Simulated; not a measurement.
Method: DFT PBE, scalar-relativistic, plane waves, PAW. Cutoff 420 eV, Γ-centred meshes of about 0.25 Å⁻¹ or finer for metals and 0.3 Å⁻¹ for insulators (2π included), Gaussian smearing. No spin polarisation.

Temperature and zero-point effects are left out.

Compare these two cells of NaCa4Lu3, each relaxed at this level.

A.

```
Na Ca Lu
1.0
     3.60685    0.00000    0.00000
     0.00000    3.60685    0.00000
     0.00000    0.00000   22.00249
Na Ca Lu
1 4 3
Direct
  0.50000 0.50000 0.00000
  0.00000 0.00000 0.86590
  0.00000 0.00000 0.13410
  0.00000 0.00000 0.37727
  0.00000 0.00000 0.62273
  0.50000 0.50000 0.25417
  0.50000 0.50000 0.50000
  0.50000 0.50000 0.74583
```

B.

```
Na Ca Lu
1.0
     3.67857    2.12383    6.08235
    -3.67857    2.12383    6.08235
     0.00000   -4.24765    6.08235
Na Ca Lu
1 4 3
Direct
  0.00000 0.00000 0.00000
  0.00000 0.00000 0.50000
  0.50000 0.00000 0.00000
  0.00000 0.50000 0.00000
  0.50000 0.50000 0.50000
  0.50000 0.50000 0.00000
  0.00000 0.50000 0.50000
  0.50000 0.00000 0.50000
```

Task: Which placement of the atoms is lower in energy, and by how much?

Result: A is lower, by 61 meV/atom. The two share one framework of sites and differ in which element sits where. A has space group P4/mmm (No. 123), 35.8 Å³/atom and no gap on its mesh; B has space group R-3m (No. 166), 35.6 Å³/atom and no gap. Counting all near atoms (those within 1.25 times the shortest distance at each site), A and B both have Na 12, Ca 12, Lu 12. Even the lower one lies +0.17 eV/atom against the reference forms of the elements (uncorrected), so neither is stable at this level. Both come from trial cells of a structure search.

A magnetic state wasn't ruled out in cells without spin, among them P4/mmm, R-3m. With atoms moved at random, A came back. B had no clear such test and can be a saddle point.

Wall-clock times, where recorded: PBE phonon run, 9.6 min on 3 threads; PBE cell relaxation (2 runs, 8 atoms), 3.6 to 18 min each on one thread. They ran on Arm Neoverse V2. Launch command of the longest: `dft run input.yaml --threads 1 --pin off --max-ram 2560MiB --backend cpu --events-out ev --progress --plain --runs-dir out`. This isn't a like-for-like benchmark. The hosts were shared, and the program was a development build.
